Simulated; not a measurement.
The calculation used DFT PBE, scalar-relativistic, plane waves, PAW. All cells share a 420 eV cutoff and Γ-centred k meshes spaced about 0.3 Å⁻¹ or finer (0.25 for metals, 2π included). No spin polarisation.

These are static total energies at zero pressure.

Two forms of Li5Ge2N were relaxed alike.

A.

```
Li Ge N
1.0
     4.67875    0.00000    0.00000
     0.00000    2.95100    0.00000
    -1.36338    0.00000    8.45044
Li Ge N
5 2 1
Direct
  0.84271 0.00000 0.33519
  0.13400 0.50000 0.92698
  0.36423 0.50000 0.44152
  0.46338 0.00000 0.71665
  0.73756 0.00000 0.04645
  0.92641 0.50000 0.62148
  0.28460 0.00000 0.17588
  0.00311 0.50000 0.15385
```

B.

```
Li Ge N
1.0
     2.00818    1.15942    8.38167
    -2.00818    1.15942    8.38167
     0.00000   -2.31885    8.38167
Li Ge N
5 2 1
Direct
  0.42527 0.42527 0.42527
  0.82435 0.82435 0.82435
  0.57473 0.57473 0.57473
  0.17565 0.17565 0.17565
  0.00000 0.00000 0.00000
  0.69636 0.69636 0.69636
  0.30364 0.30364 0.30364
  0.50000 0.50000 0.50000
```

Problem. Which is lower in energy, and by how much?

Solution. A is lower, by 31 meV/atom. A has space group Pm (No. 6), 14.6 Å³/atom and no gap on its mesh; B has space group R-3m (No. 166), 14.6 Å³/atom and no gap. Counting Ge or Li atoms around N (for each partner element, those within 1.25 times its shortest distance or 1.15 times the sum of covalent radii, where it is the nearest in units of that sum or under 1.3; a plus sign parts groups by distance over the sum of covalent radii), A has N 7 and B has N 2+6. In A, Li on its first site is surrounded by 2 N at 2.35 Å, 1 Li at 2.44 Å, 4 Ge at 2.65–2.83 Å and 6 Li at 2.87–2.95 Å; Ge on its first site is surrounded by 9 Li at 2.64–2.92 Å and 2 Ge at 2.95 Å; around N lie 2 Ge at 1.97 Å, 3 Li at 2.05–2.13 Å, 2 Li at 2.35 Å and 1 Li at 2.76 Å; 5 more sites not described. In B, Li on a site of symmetry 3m has 1 N at 1.88 Å and 3 Ge at 2.80 Å; Ge has 3 Li at 2.44 Å, 3 Ge at 2.76 Å and 3 Li at 2.80 Å; around N lie 2 Li at 1.88 Å and 6 Li at 2.33 Å; 2 more sites not described. Both come from trial cells of a structure search, whose lowest cell (Cm, 14.3 Å³/atom) lies 57 meV/atom below the lower of the two.

With atoms moved at random, A (by 57 meV/atom) fell into a lower structure and B came back. Some candidate types were left out of the draw beforehand, so a known form may be missing.

Wall times, where recorded: PBE cell relaxation (3 runs, 8 atoms), 75 s to 1.9 min each on one thread; PBE phonon run, 15 min on 3 threads. They ran on AMD EPYC 9R45 (Zen 5). Launch command of the longest: `dft run input.yaml --threads 3 --pin off --max-ram 7680MiB --backend cpu --events-out ev --progress --plain --runs-dir out`. This isn't a like-for-like benchmark. The hosts were shared with other jobs. The program was a development build.
